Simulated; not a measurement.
**Pressure against volume in ScF**

It was reached by relaxing an invented guess, and it needn't be the stable form of this composition.

All numbers below come from an electronic-structure code, DFT PBE, scalar-relativistic, plane waves, PAW. The final run on the 4-atom cell used 420 eV, a Γ-centred 12×12×12 mesh, 0.10 eV smearing and collinear spin.

```yaml
crystal:
  lattice:
    - [1.63680, 0.94501, 7.45979]
    - [-1.63680, 0.94501, 7.45979]
    - [0.00000, -1.89002, 7.45979]
  atoms:
    - { symbol: Sc, position: [0.72388, 0.72388, 0.72388] }
    - { symbol: Sc, position: [0.27612, 0.27612, 0.27612] }
    - { symbol: F, position: [0.10782, 0.10782, 0.10782] }
    - { symbol: F, position: [0.89218, 0.89218, 0.89218] }
```

The cell was set to several volumes, with shape and atoms relaxed at each where symmetry leaves them free. Pressure is positive in compression, and energies count from the lowest row. No row has a gap on its mesh.

| row | V (Å³/atom) | P (GPa) | ΔE (meV/atom) | largest moment (μB) |
| --- | --- | --- | --- | --- |
| 1 | 15.231 | 4.67 | 21.6 | 0.29 |
| 2 | 15.750 | ? | ? | ? |
| 3 | 16.270 | 1.33 | 3.5 | 0.29 |
| 4 | 16.789 | 0.49 | 0.7 | 0.29 |
| 5 | 17.308 | 0.01 | 0.0 | 0.29 |
| 6 | 17.827 | -0.17 | 0.2 | 0.29 |
| 7 | 18.347 | -0.24 | 0.9 | 0.29 |

Task: Find B = −V·ΔP/ΔV from rows 4 and 6 and from rows 1 and 3, and from the two its slope B′ and its value B0 at zero pressure.

Result: Rows 4 and 6 give −(16.789 + 17.827)/2 × (-0.17 − (0.49))/(17.827 − 16.789) = 11.0 GPa at a mean pressure of 0.16 GPa. Rows 1 and 3 give −(15.231 + 16.270)/2 × (1.33 − (4.67))/(16.270 − 15.231) = 50.6 GPa at a mean pressure of 3.00 GPa. So B′ = (50.6 − 11.0)/(3.00 − (0.16)) = 13.94 and B0 = 11.0 − 13.94 × (0.16) = 8.8 GPa. A third-order Birch–Murnaghan fit to all the energies gives B0 = 10.1 GPa and B′ = 30.0.

Task: Estimate the pressure and energy of row 2.

Result: From row 5, V0 = 17.308 × (1 + (0.01)/8.8) = 17.328 Å³/atom. Murnaghan's form P = (B0/B′)·[(V0/V)^B′ − 1] gives (8.8/13.94) × [(17.328/15.750)^13.94 − 1] = 1.76 GPa; the computed pressure is 2.72 GPa, so the estimate is off by -0.96 GPa. The work of compression from row 3, with the mean of the two pressures, gives ΔE = 3.5 + (1.76 + 1.33)/2 × (16.270 − 15.750)/160.2 × 1000 = 8.5 meV/atom (1 eV/Å³ = 160.2 GPa); the computed value is 9.9 meV/atom. Its largest moment is 0.29 μB.

Weakly bound directions are ill-defined at this level, which has no dispersion term. Another magnetic order may lie lower. All volumes keep the k mesh of the relaxed cell. A structure relaxed within its symmetry needn't be a true minimum.

Wall-clock times with 4 atoms in the input, where recorded: PBE fixed-volume relaxation (6 runs), 3.6 to 6.2 min each; PBE cell relaxation (2 runs), 14 s to 11 min each. They ran on one thread of Intel Xeon Platinum 8375C (Ice Lake). Launch command: `dft run input.yaml --threads 1 --pin off --max-ram 2560MiB --backend cpu --events-out ev --progress --plain --runs-dir out`. Each time covers all that its run computed. The hosts were shared with other jobs. The program was a development build.
